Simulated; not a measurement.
These are results of an electronic-structure code, DFT PBE, scalar-relativistic, plane waves, PAW, and for the lanthanide a 4f-in-core norm-conserving potential, not measurements. Each cell gets a short relaxation within its symmetry: 690 eV, a coarse mesh through Γ, smearing of 0.2 eV, at most 16 steps to 0.08 eV/Å and 0.8 GPa. No spin polarisation. Energies are free energies per atom, good to about 0.1 eV/atom between metallic cells, end volumes are rough, and groups of ends are read at 0.1 Å.

Two unrelaxed guesses for TbW:

A.

Space group Cmmm (No. 65). a = 6.650 Å, b = 7.781 Å, c = 3.261 Å, α = 90.00°, β = 90.00°, γ = 90.00°
```json
{"atom": "Tb", "site": "4g", "symmetry": "2mm", "x": "0.2970", "y": "0.0000", "z": "0.0000"}
{"atom": "W", "site": "4j", "symmetry": "m2m", "x": "0.5000", "y": "0.2835", "z": "0.5000"}
```

B.

Space group R-3m:H (No. 166). a = 3.141 Å, b = 3.141 Å, c = 15.738 Å, α = 90.00°, β = 90.00°, γ = 120.00°
| atom | site | symmetry | x | y | z |
| --- | --- | --- | --- | --- | --- |
| Tb | 3a | -3m | 0.0000 | 0.0000 | 0.0000 |
| W | 3b | -3m | 0.6667 | 0.3333 | 0.8333 |

Task: Compare their energies before and after the relaxation.

Result: As given, B is lower by 0.16 eV/atom. Relaxed, A is lower by 0.29 eV/atom, so the order turns round. A goes from Cmmm at 21.1 Å³/atom to Cmmm at 23.0 Å³/atom and gains 0.48 eV/atom. B goes from R-3m at 22.4 Å³/atom to R-3m at 20.9 Å³/atom and gains 0.03 eV/atom. The closest pair in A goes from Tb–Tb at 2.70 Å to W–W at 2.33 Å. The closest pair in B goes from Tb–Tb and W–W at 3.14 Å to Tb–Tb and W–W at 3.01 Å. At the end: counting all near atoms (those within 1.25 times the shortest distance at each site), A has Tb 13, W 1 and B has Tb 12, W 12. The lowest end among all the guesses of this search lies 0.16 eV/atom under the better of the two.

Spin–orbit coupling, which can matter for W, is left out.

The lanthanide is trivalent by construction, without f bands, f moments or other valences.

Of two of the runs behind this (PBE cell relaxation; inputs of 2 to 4 atoms), the shorter needed 14 s of wall time and the longer 77 s, on one thread of Intel Xeon 6975P-C (Granite Rapids). Launch command: `dft run input.yaml --threads 1 --pin off --max-ram 2816MiB --backend cpu --events-out ev --progress --plain --runs-dir out`. The hosts were shared, and the program was a development build.
